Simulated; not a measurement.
# EuN (CsCl-type structure)

Level of theory: DFT, PBE+U (U_eff = 6 eV on Eu 4f), scalar-relativistic, collinear spin; plane waves to 420 eV with PAW datasets, 10×10×10 k-mesh, Gaussian smearing of 0.05 eV. The datasets are the program's generated set soft_2.

```yaml
crystal:
  lattice:
    - [3.16002, 0.00000, 0.00000]
    - [0.00000, 3.16002, 0.00000]
    - [0.00000, 0.00000, 3.16002]
  atoms:
    - { symbol: Eu, position: [0.00000, 0.00000, 0.00000] }
    - { symbol: N, position: [0.50000, 0.50000, 0.50000] }
```

This is a trial structure; measured cells of the compound in the Crystallography Open Database are in space group Fm-3m (rock salt).

Magnetic state: ferromagnetic, site spin moments Eu 6.67; N -0.84 μB.

The run above is the reference. The same cell was run again with other input settings; several of them aren't fit for production, so the rows show the settings' effect and aren't properties of the material.

```tsv
keys changed	outcome	ΔE (meV/atom)	P (GPa)	gap on the mesh (eV)	cell moment (μB)	largest force component (eV/Å)	SCF iterations	rough core-seconds	new warnings
none (reference)	converged	0.0	0.0	metal	6.00	0.000	–	–	–
hamiltonian.hubbard: {"sites": [{"species": "Eu", "l": "f", "u_eff": 6.0}]} → {"sites": [{"species": "Eu", "l": "f", "u_eff": 8.0}], "double_counting": "fll"}	converged	–	2.6	metal	6.00	0.000	36	70	given moment on shells
scf.convergence.dr2_threshold: 1e-06; scf.lower_state_search: "off"; basis.xc_grid: 2	converged	0.0	0.0	metal	6.00	0.000	19	11	force scf threshold loose; stress scf threshold loose
scf.lower_state_search: "standard"	converged	0.0	0.0	metal	6.00	0.000	33	100	given moment on shells
```

These changes also left energy (to 0.1 meV/atom), pressure, gap, moment and forces as in the reference: scf.convergence.dr2_threshold: 1e-09.

ΔE is the energy with the smearing extrapolated to zero. It is left out where the change alters the Hamiltonian or the spin treatment. The varied runs start from atomic densities (corrected by the program's trained start where that serves), with the default search for lower states unless a row changes it, while the reference went on from a saved state, so a magnet may end in another state whatever the setting.

(1) What happens with these changes: scf.lower_state_search: "standard"; scf.mixing.algorithm: "msr1"; scf.mixing.beta: 0.5; scf.mixing.ndim: 2; scf.occupations.method: "gaussian" → "fermi_dirac"; scf.occupations.width: 0.05 → 0.3?

Answer:

(1) outcome converged, ΔE (meV/atom) 17.5, P (GPa) 0.4, gap on the mesh (eV) metal, cell moment (μB) 6.24, largest force component (eV/Å) 0.000, SCF iterations 50, rough core-seconds 80, new warnings given moment on shells.

3 further runs (cut off, refused for memory, with changed atoms or starts, or in doubt) are left out.

Of the reference: With a Hubbard U or exact exchange the result depends on the state in which the open shell ends, and a lower one can't be excluded. These numbers lack spin–orbit coupling. Site moments are of spin, integrated over atomic spheres. For an f⁶ shell, the formal count of Eu here, Hund's rules give L = S = 3 and J = 0, a non-magnetic ion. Spin-polarised DFT, with or without U, favours a large spin moment instead, a known failure, so moments and magnetic energies here aren't predictions.

Hardware for the timed runs behind this: 2 threads of Arm Neoverse V2. The hosts were shared with other jobs. The program was a development build.
